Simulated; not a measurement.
# HfB (HfB (100), 2 layers): how the settings move a single-point run

Aim: see which settings change the result for HfB (HfB (100), 2 layers), by how much, and at what cost.

Method: reference: DFT, r2SCAN, PAW with the program's default frozen-core files, scalar-relativistic.

### Step 1. The structure to begin with

It takes space group P4/nmm (No. 129, tetragonal). Conventional cell: a = 3.412 Å, b = 3.412 Å, c = 18.412 Å, α = 90.00°, β = 90.00°, γ = 90.00°. Around Hf (site symmetry 4mm) lie 5 B at 2.39 to 2.41 Å. B (site symmetry 4mm) is surrounded by 5 Hf at 2.39 to 2.41 Å.

Coordinates:

```
CELL_PARAMETERS angstrom
3.41151 0.00000 0.00000
0.00000 3.41151 0.00000
0.00000 0.00000 18.41230
ATOMIC_POSITIONS crystal
Hf 0.00000 0.00000 0.43788
B 0.50000 0.50000 0.43237
Hf 0.50000 0.50000 0.56212
B 0.00000 0.00000 0.56763
```

### Step 2. Reference

Contents of input.yaml:

```yaml
crystal:
  lattice:
    - [3.4115112456, 0.0, 0.0]
    - [0.0, 3.4115112456, 0.0]
    - [0.0, 0.0, 18.4123]
  atoms:
    - { symbol: Hf, position: [0.0, 0.0, 0.4378844306] }
    - { symbol: B, position: [0.5, 0.5, 0.4323694427] }
    - { symbol: Hf, position: [0.5, 0.5, 0.5621156429] }
    - { symbol: B, position: [0.0, 0.0, 0.5676304838] }
kpoints:
  mp_grid: { grid: [12, 12, 1] }
scf:
  occupations: { method: fermi_dirac, width: 0.05 }
hamiltonian:
  xc: r2scan
  pseudopotentials: { kind: paw }
output:
  forces: true
  stress: true
  eigenvalues: true
efield:
  axis: 3
  amplitude: 0.5
  dipole_correction: true
```

Run with:

```console
> dft run input.yaml --threads 1 --pin off --max-ram 3584MiB --backend cpu --events-out ev --progress --plain --runs-dir out
```

### Step 3. Changed: mp_grid.grid [10, 10, 1], n_extra_bands 1

input.yaml: that of step 2 with these lines changed.

```diff
@@ -11,5 +11,6 @@
 kpoints:
-  mp_grid: { grid: [12, 12, 1] }
+  mp_grid: { grid: [10, 10, 1] }
 scf:
   occupations: { method: fermi_dirac, width: 0.05 }
+  n_extra_bands: 1
 hamiltonian:
@@ -21,2 +22,6 @@
   eigenvalues: true
+  write_density: true
+  write_potential: true
+  elf: true
+  volumetric_format: npy
 efield:
```

Before running it: what results should come out? Wanted: for each run, ending; energy change; gap; force.

The runs gave:

```csv
run,ending,energy change,gap (eV),force (eV/Å),cycles,time
reference,converged,0,0.00,0.10,11,39 s
"1: mp_grid.grid [10, 10, 1], n_extra_bands 1",converged,-1.4 meV/atom,0.00,0.09,11,31 s
```

Times don't compare one to one where runs were asked for different outputs or read a saved state (see the inputs); cycles may leave out searches for a lower state.

Residual by cycle in the longest SCF loop of each run; runs are numbered as in the table. The quantity is the density residual dr2, in eV.

```csv
cycle,reference,run 1
1,11.5,11.6
2,0.537,0.211
3,0.0334,0.103
4,0.00541,0.00888
5,9.3e-4,8.6e-4
6,1.2e-4,1.6e-4
7,1.1e-5,1.2e-5
8,3.6e-6,6.3e-6
9,4.2e-7,6.3e-7
10,1.3e-7,1.1e-7
11,1.7e-8,1.6e-8
```

Changing the k-point mesh and band count moves the energy by -1.4 meV/atom. The energy is not variational in the mesh, so the sign tells nothing. Of the settings changed, the mesh is the one that moves energies this far.

Run times: of two timed runs behind this (inputs of 4 atoms), the shorter needed 31 s of wall time and the longer 39 s, on one thread of Intel Xeon Platinum 8488C (Sapphire Rapids). The hosts were shared with other jobs. The program was a development build.
